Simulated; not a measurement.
Level of theory: DFT PBE, scalar-relativistic, plane waves, PAW. All cells share a 420 eV cutoff and Γ-centred k meshes spaced about 0.3 Å⁻¹ or finer (0.25 for metals, 2π included). Collinear spin where magnetic atoms keep a moment.

All energies are static (0 K, no zero-point motion).

Compare these two cells of Cr₄GeS₂, each relaxed at this level.

A. (ferromagnetic moments up to 2.8 μB)

```yaml
crystal:
  lattice:
    - [4.97928, 0.00000, 0.00000]
    - [0.00000, 4.97928, 0.00000]
    - [0.00000, 0.00000, 5.25422]
  atoms:
    - { symbol: Cr, position: [0.30262, 0.30262, 0.22496] }
    - { symbol: Cr, position: [0.30262, 0.69738, 0.77504] }
    - { symbol: Cr, position: [0.69738, 0.69738, 0.22496] }
    - { symbol: Cr, position: [0.69738, 0.30262, 0.77504] }
    - { symbol: Ge, position: [0.00000, 0.00000, 0.00000] }
    - { symbol: S, position: [0.00000, 0.50000, 0.50000] }
    - { symbol: S, position: [0.50000, 0.00000, 0.50000] }
```

B. (ferromagnetic moments up to 3.8 μB)

```yaml
crystal:
  lattice:
    - [4.93805, 0.00000, 0.00000]
    - [-2.46902, 4.27647, 0.00000]
    - [0.00000, 0.00000, 5.42953]
  atoms:
    - { symbol: Cr, position: [0.50000, 0.00000, 0.00000] }
    - { symbol: Cr, position: [0.00000, 0.50000, 0.00000] }
    - { symbol: Cr, position: [0.50000, 0.50000, 0.00000] }
    - { symbol: Cr, position: [0.00000, 0.00000, 0.50000] }
    - { symbol: Ge, position: [0.00000, 0.00000, 0.00000] }
    - { symbol: S, position: [0.33333, 0.66667, 0.33559] }
    - { symbol: S, position: [0.66667, 0.33333, 0.66441] }
```

Question: Which form is favoured at zero pressure, and by what margin per atom?

Answer: B is lower, by 27 meV/atom. A has space group P-42m (No. 111), 18.6 Å³/atom and no gap on its mesh; B has space group P-3m1 (No. 164), 16.4 Å³/atom and no gap. Counting Ge or S atoms around Cr (for each partner element, those within 1.25 times its shortest distance or 1.15 times the sum of covalent radii, where it is the nearest in units of that sum or under 1.3; a plus sign parts groups by distance over the sum of covalent radii; a slash parts the counts of unlike sites), A has Cr 3 and B has Cr 4/2+6. The denser one is the lower, and pressure would at first widen the difference. Even the lower one lies +0.27 eV/atom against the reference forms of the elements (uncorrected), so neither is stable at this level. In A, around Cr lie 2 S at 2.31 Å and 1 Ge at 2.44 Å; Ge has 4 Cr at 2.44 Å; S has 4 Cr at 2.31 Å. In B, Cr on a site of symmetry 2/m has 2 S at 2.31 Å, 4 Cr at 2.47 Å and 2 Ge at 2.47 Å; Ge has 6 Cr at 2.47 Å and 2 Cr at 2.71 Å; S is surrounded by 3 Cr at 2.31 Å and 3 Cr at 2.99 Å; 1 more site not described. Both come from trial cells of a structure search, whose lowest cell (Amm2, 14.6 Å³/atom) lies 249 meV/atom below the lower of the two.

For metals, differences of a few meV/atom aren't resolved. No Hubbard U is applied to the 3d shell of Cr. The magnetic state reached may not be the lowest. Cells relaxed within their symmetry can be saddle points. Some types were kept out of the candidates beforehand, so the set may lack a known form.

Cost: 3 of the runs behind this (PBE cell relaxation; inputs of 7 atoms) needed 30 s to 11 min of wall time each, on one thread of AMD EPYC 9R45 (Zen 5). Launch command: `dft run input.yaml --threads 1 --pin off --max-ram 2560MiB --backend cpu --events-out ev --progress --plain --runs-dir out`. The hosts were shared, so the times are rough. The program was a development build.
